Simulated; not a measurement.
# Relaxing platinum (simple cubic)

Theory: DFT, BLYP, plane waves (420 eV) with PAW, scalar-relativistic. (PAW data from PBE, frozen cores regenerated.)

k-point mesh 12×12×12, Fermi-Dirac smearing 0.1 eV, no spin polarisation. Cell and atoms relax.

Starting structure:

```yaml
crystal:
  lattice:
    - [2.5356188197, 0.0, 0.0]
    - [0.0, 2.5356188197, 0.0]
    - [0.0, 0.0, 2.5356188197]
  atoms:
    - { symbol: Pt, position: [0.0, 0.0, 0.0] }
hamiltonian:
  xc: blyp
  pseudopotentials:
    kind: paw
    paw:
      Pt: "pseudopotentials/Pt.paw"
basis:
  ecutwfc: 420
  fft_grid_basis: typed
kpoints:
  mp_grid: { grid: [12, 12, 12], shift: [0, 0, 0] }
magnetization:
  spin_polarized: false
scf:
  occupations: { method: fermi_dirac, width: 0.1 }
relax:
  max_steps: 60
  f_tol: 0.01
  cell: {}
output:
  write_density: true
  write_potential: true
  elf: true
  volumetric_format: npy
```

Problem. What cell does the relaxation end in?

Solution. Pm-3m with a = 2.678 Å; 19.21 Å³ per atom against 16.30 at the start (17.8 %).

Problem. How much energy does the relaxation gain?

Solution. 295.4 meV per atom.

Path of the relaxation (the plane waves are chosen anew near the end, which can shift the energy a little):

```csv
step,E − E(final) (meV/atom),V (Å³/atom),P (GPa),max force (eV/Å)
0,295.39,16.302,38.78,0.000
1,5.09,18.805,3.34,0.000
2,1.54,19.081,0.93,0.000
3,1.24,19.195,0.00,0.000
4,0.00,19.195,0.10,0.000
5,0.00,19.207,0.00,0.000
6,0.00,19.207,0.00,0.000
```

Timing: the BLYP relaxation behind this took 28 s of wall time on 2 threads of Intel Xeon Platinum 8488C (Sapphire Rapids). The host was shared with other jobs. The program was a development build.
